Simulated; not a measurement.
An input:

```yaml
crystal:
  lattice:
    - [0.0, 1.9141877693, 1.9141877693]
    - [1.9141877693, 0.0, 1.9141877693]
    - [1.9141877693, 1.9141877693, 0.0]
  atoms:
    - { symbol: Si, position: [0.0, 0.0, 0.0] }
hamiltonian:
  xc: pbesol
  pseudopotentials:
    kind: paw
    paw:
      Si: "pseudopotentials/Si.paw"
basis:
  ecutwfc: 420
  fft_grid_basis: typed
kpoints:
  mp_grid: { grid: [23, 23, 23], shift: [0, 0, 0] }
magnetization:
  spin_polarized: false
scf:
  occupations: { method: fermi_dirac, width: 0.1 }
```

Terminal output

```
Warning: the record states the generating functional pbe (its physics header spells it `PBE`), which answers neither for hamiltonian.xc's functional nor for the pbesol family's — results may be inconsistent (PPs are generated against a specific XC)
Engine: dft, aarch64-unknown-linux-gnu
Pseudopotentials: kind: paw
Pseudopotential: Si, paw, valence charge 4, recommended cutoff 420 eV (normal) 
Functional definition: PBEsol
  exchange = pbesol_x
  correlation = pbesol_c
Crystal: 1 atoms, lattice volume = 14.028 Å³
Basis set: ecut = 420 eV, 283 PW (Γ)
Bands: 6, of which v1, the nominal top of the filled ones, is band 2 counted from 1 (1 counted from 0)
Symmetry: 48 space group operations
Space group: Fm-3m (ITA 225), of the structure as read, at distance tolerance 2.4e-5 Å
k-points: 364 of 12167
Non-local potential: Si, projectors of the file, l = 0: 2, l = 1: 2, l = 2: 2
PAW form: soft (Blöchl's): semilocal exchange-correlation on the pseudo side does not see the compensation charge
PAW frozen core: Si, regenerated for the run's functional, and the local potential with it (the file was generated under x = pbe(κ = 0.804, μ = 0.2195149727645171), c = pbe(β = 0.06672455060314922))
PAW one-centre angular grid: Si, 110 points (default); XC on 64 Gauss nodes
Initial density: superposition of atomic densities (neutral atoms: chi_scale 0, normalization atom), corrected by the library's trained network
Initial wavefunctions: pseudopotential atomic-orbital guess
Functional: x = pbesol(κ = 0.804, μ = 0.12345679012345678), c = pbesol(β = 0.046)
SCF iter   1: F=—  HF=-621.095388 eV  |F-HF|=—  |Δ(HF+E_count)|=         —  Δρ=1.77e-3  dr2=2.53e-4  ethr=1.77e-3  ⟨swp⟩=5.0  Hψ=20418  notcnv=0
SCF iter   2: F=—  HF=-621.095345 eV  |F-HF|=—  |Δ(HF+E_count)|=   4.23e-5  Δρ=8.52e-4  dr2=5.69e-5  ethr=6.34e-6  ⟨swp⟩=1.9  Hψ=5442  notcnv=0
SCF iter   3: F=—  HF=-621.095340 eV  |F-HF|=—  |Δ(HF+E_count)|=   5.62e-6  Δρ=7.65e-5  dr2=7.80e-7  ethr=1.42e-6  ⟨swp⟩=2.0  Hψ=2843  notcnv=0
SCF iter   4: F=—  HF=-621.095339 eV  |F-HF|=—  |Δ(HF+E_count)|=   3.06e-7  Δρ=3.51e-5  dr2=1.18e-7  ethr=1.95e-8  ⟨swp⟩=1.0  Hψ=2130  notcnv=0
iter 5 did not close the SCF: its close was put off for the readings that it lacked (scf_convergence_deferred on its scf_iter line)
SCF iter   5: F=-621.095339 eV  HF=-621.095339 eV  |F-HF|=6.94e-10  |Δ(HF+E_count)|=   2.54e-8  Δρ=3.23e-6  dr2=1.50e-9  ethr=2.96e-9  ⟨swp⟩=2.0  Hψ=2840  notcnv=0
SCF iter   6: F=-621.095339 eV  HF=-621.095339 eV  |F-HF|=5.12e-11  |Δ(HF+E_count)|=  2.79e-10  Δρ=8.51e-7  dr2=1.06e-10  ethr=3.76e-11  ⟨swp⟩=1.0  Hψ=5388  notcnv=0
SCF 1 converged in 6 iterations: F = -621.095339 eV  dr2 = 1.06e-10
SCF converged after 6 iterations
Free energy (F): -621.095339 eV
Harris-Foulkes:  -621.095339 eV  (|F-HF|=5.12e-11)
Internal energy: -621.081549 eV  (E = F + TS)
E sigma→0 (E₀):  -621.088444 eV
Entropy (-TS):   -0.013790 eV (-13.790 meV/atom)
Fermi energy:    11.115694 eV
--- Per-component energies (eV) ---
  E_band       = 21.157946
  E_kinetic    = 41.683072
  E_local      = 3.622560  (includes V_loc(G=0)·N_el)
  E_nonlocal   = 25.424836
  E_hartree    = 0.371998
  E_xc         = -55.969449
  E_vxc        = -48.454223  (∫ρ·V_xc dr)
  E_paw        = -498.286025  (= ΣΔE_a)
  E_vpaw       = -1.862313  (= ΣTr[D̂ρ^β])
  E_aug_tail   = 0.000008  (compensation charges beyond the density's cutoff)
  E_ewald      = -137.960109
  E_core_change = 0.031561  (= ΣΔE_core)
  E_smearing   = -0.013790  (= −TS)
  E_closure    = 0.000000  (closes the sum)
  Σ components = -621.095339   (vs F -621.095339, Δ=0.00e0)
```

Time and hardware: the run behind this took 1.2 s of wall time on 2 threads of Arm Neoverse V1. The host was shared with other jobs. The program was a development build.
